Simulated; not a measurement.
input.yaml

```yaml
crystal:
  lattice:
    - [-1.5020265709, 1.5020265709, 1.5020265709]
    - [1.5020265709, -1.5020265709, 1.5020265709]
    - [1.5020265709, 1.5020265709, -1.5020265709]
  atoms:
    - { symbol: Ru, position: [0.0, 0.0, 0.0] }
hamiltonian:
  xc: revpbe
  pseudopotentials:
    kind: paw
    paw:
      Ru: "pseudopotentials/Ru.paw"
basis:
  ecutwfc: 420
  fft_grid_basis: typed
kpoints:
  mp_grid: { grid: [15, 15, 15], shift: [0, 0, 0] }
magnetization:
  spin_polarized: false
scf:
  occupations: { method: fermi_dirac, width: 0.1 }
relax:
  max_steps: 60
  f_tol: 0.01
  cell: {}
```

Output

```
Engine: dft, aarch64-unknown-linux-gnu
Pseudopotentials: kind: paw
Pseudopotential: Ru, paw, valence charge 16, recommended cutoff 420 eV (normal) 
Functional definition: revPBE
  parameter kappa = 1.245
  parameter beta = 0.06672455060314922
  exchange = pbe_x(kappa = kappa, mu = beta*pi^2/3)
  correlation = pbe_c(beta = beta)
Crystal: 1 atoms, lattice volume = 13.555 Å³
Basis set: ecut = 420 eV, 249 PW (Γ), exchange–correlation on 36×36×36 points (8 copies of the dense FFT grid, shifted against one another)
Bands: 12, of which v1, the nominal top of the filled ones, is band 8 counted from 1 (7 counted from 0)
Symmetry: 48 space group operations
Space group: Im-3m (ITA 229), of the structure as read, at distance tolerance 2.4e-5 Å
k-points: 120 of 3375
Non-local potential: Ru, projectors of the file, l = 0: 3, l = 1: 2, l = 2: 2, l = 3: 1
PAW form: soft (Blöchl's): semilocal exchange-correlation on the pseudo side does not see the compensation charge
PAW frozen core: Ru, regenerated for the run's functional, and the local potential with it (the file was generated under x = pbe(κ = 0.804, μ = 0.2195149727645171), c = pbe(β = 0.06672455060314922))
PAW one-centre angular grid: Ru, 590 points (default); XC on 64 Gauss nodes
Initial density: superposition of atomic densities (neutral atoms: chi_scale 0, normalization atom), corrected by the library's trained network
Initial wavefunctions: pseudopotential atomic-orbital guess
Functional: x = revpbe(κ = 1.245, μ = 0.2195149727645171), c = pbe(β = 0.06672455060314922)
SCF iter   1: F=—  HF=-5883.248548 eV  |F-HF|=—  |Δ(HF+E_count)|=         —  Δρ=3.45e-3  dr2=4.34e-4  ethr=1.77e-3  ⟨swp⟩=5.0  Hψ=7999  notcnv=0
SCF iter   2: F=—  HF=-5883.248354 eV  |F-HF|=—  |Δ(HF+E_count)|=   1.94e-4  Δρ=1.78e-3  dr2=1.02e-4  ethr=2.71e-6  ⟨swp⟩=2.0  Hψ=3342  notcnv=0
SCF iter   3: F=—  HF=-5883.248433 eV  |F-HF|=—  |Δ(HF+E_count)|=   7.84e-5  Δρ=9.20e-4  dr2=1.79e-5  ethr=6.38e-7  ⟨swp⟩=2.5  Hψ=2112  notcnv=0
SCF iter   4: F=—  HF=-5883.248465 eV  |F-HF|=—  |Δ(HF+E_count)|=   3.17e-5  Δρ=3.61e-4  dr2=2.92e-6  ethr=1.12e-7  ⟨swp⟩=2.3  Hψ=1937  notcnv=0
SCF iter   5: F=—  HF=-5883.248471 eV  |F-HF|=—  |Δ(HF+E_count)|=   6.20e-6  Δρ=7.82e-5  dr2=2.51e-7  ethr=1.82e-8  ⟨swp⟩=2.0  Hψ=1861  notcnv=0
SCF iter   6: F=-5883.248471 eV  HF=-5883.248471 eV  |F-HF|=2.20e-9  |Δ(HF+E_count)|=   2.28e-7  Δρ=8.30e-6  dr2=2.65e-9  ethr=6.25e-10  ⟨swp⟩=4.0  Hψ=4926  notcnv=0
SCF 1 converged in 6 iterations: F = -5883.248471 eV  dr2 = 2.65e-9
relax step   1: F+E_penalty+E_count = -5883.24847105 eV  Δ(F+E_penalty+E_count) = +0.000e0 eV  max|allowed force component| = 0.000e0 eV/Å  Δτ_max = 0.0000 Å  P = +18.929 GPa  Ω = 13.555 Å³  (6 SCF iters, dr2 threshold 1.00e-7 eV, accepted)
...
SCF iter   4: F=-5883.295744 eV  HF=-5883.295744 eV  |F-HF|=2.43e-8  |Δ(HF+E_count)|=   1.36e-7  Δρ=4.28e-5  dr2=9.92e-8  ethr=6.25e-10  ⟨swp⟩=2.9  Hψ=4755  notcnv=0
SCF 4 converged in 4 iterations: F = -5883.295744 eV  dr2 = 9.92e-8
relax step   4: F+E_penalty+E_count = -5883.29574385 eV  Δ(F+E_penalty+E_count) = -4.734e-4 eV  max|allowed force component| = 0.000e0 eV/Å  Δτ_max = 0.0000 Å  P = +0.007 GPa  Ω = 14.414 Å³  energy of the carried Pulay correction = -5.407e-4 eV  (4 SCF iters, dr2 threshold 1.00e-7 eV, accepted)
Initial wavefunctions: pseudopotential atomic-orbital guess (no wavefunctions were taken with the density)
iter 1 solved again at ethr=1.53e-7 eV; its pass at ethr=3.10e-3 eV (dr2=2.45e-5 eV) is discarded
SCF iter   1: F=—  HF=-5883.296149 eV  |F-HF|=—  |Δ(HF+E_count)|=         —  Δρ=2.38e-4  dr2=8.84e-7  ethr=1.53e-7  ⟨swp⟩=3.1  Hψ=12110  notcnv=0
SCF iter   2: F=—  HF=-5883.296150 eV  |F-HF|=—  |Δ(HF+E_count)|=   1.61e-6  Δρ=1.17e-4  dr2=1.86e-7  ethr=5.53e-9  ⟨swp⟩=2.2  Hψ=2424  notcnv=0
SCF iter   3: F=—  HF=-5883.296152 eV  |F-HF|=—  |Δ(HF+E_count)|=   1.60e-6  Δρ=2.47e-5  dr2=4.00e-8  ethr=1.16e-9  ⟨swp⟩=2.5  Hψ=1911  notcnv=0
SCF iter   4: F=—  HF=-5883.296152 eV  |F-HF|=—  |Δ(HF+E_count)|=   3.91e-8  Δρ=3.63e-6  dr2=5.81e-10  ethr=2.50e-10  ⟨swp⟩=2.9  Hψ=2458  notcnv=0
SCF iter   5: F=-5883.296152 eV  HF=-5883.296152 eV  |F-HF|=0.00e0  |Δ(HF+E_count)|=  3.38e-10  Δρ=8.56e-8  dr2=3.76e-13  ethr=1.00e-12  ⟨swp⟩=4.0  Hψ=6922  notcnv=0
SCF 5 converged in 5 iterations: F = -5883.296152 eV  dr2 = 3.76e-13
relax step   5: F+E_penalty+E_count = -5883.29615186 eV  Δ(F+E_penalty+E_count) = -4.080e-4 eV  max|allowed force component| = 0.000e0 eV/Å  Δτ_max = 0.0000 Å  P = -0.039 GPa  Ω = 14.414 Å³  stress off target by 3.87e-2 GPa  SCF on the basis re-selected at this cell (its energy is not comparable with the rows above)  (5 SCF iters)
basis re-selected at this cell: Δ(F+E_penalty+E_count) = -4.080e-4 eV, ΔP = -0.045 GPa vs the last step (what re-selecting the basis moved, of the pressure what is left beyond the Pulay correction that the steps carried, after the strain that the cell walked since its last selection, with what the two solves' SCF thresholds leave and, on support functions, any second-order correction that the steps lacked; it is no measure of the basis error at this ecutwfc). This SCF's stress stands 3.87e-2 GPa from its target on what of the cell is left free (relax.cell.stress_tol is 5.00e-2 GPa) and its largest allowed force component is 0.00e0 eV/Å (relax.f_tol is 1.00e-2 eV/Å): within both
SCF converged after 5 iterations
Free energy (F): -5883.296152 eV
Harris-Foulkes:  -5883.296152 eV  (|F-HF|=0.00e0)
Internal energy: -5883.229781 eV  (E = F + TS)
E sigma→0 (E₀):  -5883.262966 eV
Entropy (-TS):   -0.066371 eV (-66.371 meV/atom)
Fermi energy:    22.060044 eV
--- Per-component energies (eV) ---
  E_band       = -74.244312
  E_kinetic    = 513.156897
  E_local      = -1321.045525  (includes V_loc(G=0)·N_el)
  E_nonlocal   = 343.390252
  E_hartree    = 424.987454
  E_xc         = -189.929306
  E_vxc        = -238.169872  (∫ρ·V_xc dr)
  E_paw        = -3466.104526  (= ΣΔE_a)
  E_vpaw       = -221.550812  (= ΣTr[D̂ρ^β])
  E_aug_tail   = -0.000179  (compensation charges beyond the density's cutoff)
  E_ewald      = -2187.612761
  E_core_change = -0.072087  (= ΣΔE_core)
  E_smearing   = -0.066371  (= −TS)
  E_closure    = 0.000000  (closes the sum)
  Σ components = -5883.296152   (vs F -5883.296152, Δ=0.00e0)
--- Forces (eV/Å), atoms counted from 1 ---
  atom   1  Ru     0.00000000    -0.00000000    -0.00000000
  max |Σ_I F_I| component: 1.42e-31 eV/Å
--- Stress (GPa, compression-positive) ---
       -0.038725      -0.000000      -0.000000
       -0.000000      -0.038725       0.000000
       -0.000000       0.000000      -0.038725
  P = ⅓ Tr σ = -0.0387 GPa (-0.387 kbar)
--- Relaxed structure (4 steps of the walk, 4 accepted, 1 SCFs on fresh bases) ---
  F+E_penalty+E_count = -5883.29615186 eV   max|allowed force component| = 0.000e0 eV/Å   (the final SCF, on the basis selected at the relaxed cell)
  cell:  # Å, volume = 14.4136 Å³
    - [-1.5331026749285546, 1.5331026749285546, 1.5331026749285546]
    - [1.5331026749285546, -1.5331026749285546, 1.5331026749285546]
    - [1.5331026749285546, 1.5331026749285546, -1.5331026749285546]
  atoms:
    - { symbol: Ru, position: [0.0, 0.0, 0.0] }
```

The revPBE relaxation behind this took 3.2 s on 2 threads of Arm Neoverse V1. The host was shared, so the time is rough. The program was a development build.
